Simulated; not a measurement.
Computed with DFT PBE, scalar-relativistic, plane waves, PAW. All cells share a 420 eV cutoff and Γ-centred k meshes spaced at most about 0.3 Å⁻¹ (2π included). No spin polarisation in the final relaxations.

Temperature and zero-point effects are left out.

Compare these two cells of Sn4Se3S, each relaxed at this level.

A.

```yaml
crystal:
  lattice:
    - [6.01271, 0.00000, 0.00000]
    - [0.00000, 6.01271, 0.00000]
    - [0.00000, 0.00000, 6.01271]
  atoms:
    - { symbol: Sn, position: [0.50000, 0.50000, 0.00000] }
    - { symbol: Sn, position: [0.00000, 0.50000, 0.50000] }
    - { symbol: Sn, position: [0.50000, 0.00000, 0.50000] }
    - { symbol: Sn, position: [0.00000, 0.00000, 0.00000] }
    - { symbol: Se, position: [0.00000, 0.00000, 0.50000] }
    - { symbol: Se, position: [0.50000, 0.00000, 0.00000] }
    - { symbol: Se, position: [0.00000, 0.50000, 0.00000] }
    - { symbol: S, position: [0.50000, 0.50000, 0.50000] }
```

B.

```yaml
crystal:
  lattice:
    - [4.25130, 0.00000, 0.00000]
    - [0.00000, 4.25130, 0.00000]
    - [0.00000, 0.00000, 12.02148]
  atoms:
    - { symbol: Sn, position: [0.00000, 0.00000, 0.75565] }
    - { symbol: Sn, position: [0.50000, 0.50000, 0.00000] }
    - { symbol: Sn, position: [0.00000, 0.00000, 0.24435] }
    - { symbol: Sn, position: [0.50000, 0.50000, 0.50000] }
    - { symbol: Se, position: [0.50000, 0.50000, 0.24878] }
    - { symbol: Se, position: [0.00000, 0.00000, 0.50000] }
    - { symbol: Se, position: [0.50000, 0.50000, 0.75122] }
    - { symbol: S, position: [0.00000, 0.00000, 0.00000] }
```

**Question.** Which arrangement of the elements on these sites is preferred, and by what margin?

**Answer.** B is lower, by 3 meV/atom. The two share one framework of sites and differ in which element sits where. A has Se and S ordered on rock salt sites, space group Pm-3m (No. 221), 27.2 Å³/atom and a gap of 0.27 eV on its mesh; B has Se and S ordered on rock salt sites, space group P4/mmm (No. 123), 27.2 Å³/atom and a gap of 0.15 eV. Counting S or Se atoms around Sn (for each partner element, those within 1.25 times its shortest distance or 1.15 times the sum of covalent radii, where it is the nearest in units of that sum or under 1.3), A and B both have Sn 6. Both come from invented guesses.

Kohn–Sham gaps at this level usually fall short of measured ones. Cells relaxed within their symmetry can be saddle points.

Run times: of two of the runs behind this (PBE cell relaxation; inputs of 8 atoms), the shorter took 3 min of wall time and the longer 4.9 min, on one thread of Arm Neoverse N1. Launch command: `dft run input.yaml --threads 1 --pin off --max-ram 2560MiB --backend cpu --events-out ev --progress --plain --runs-dir out`. The hosts were shared with other jobs. The program was a development build.
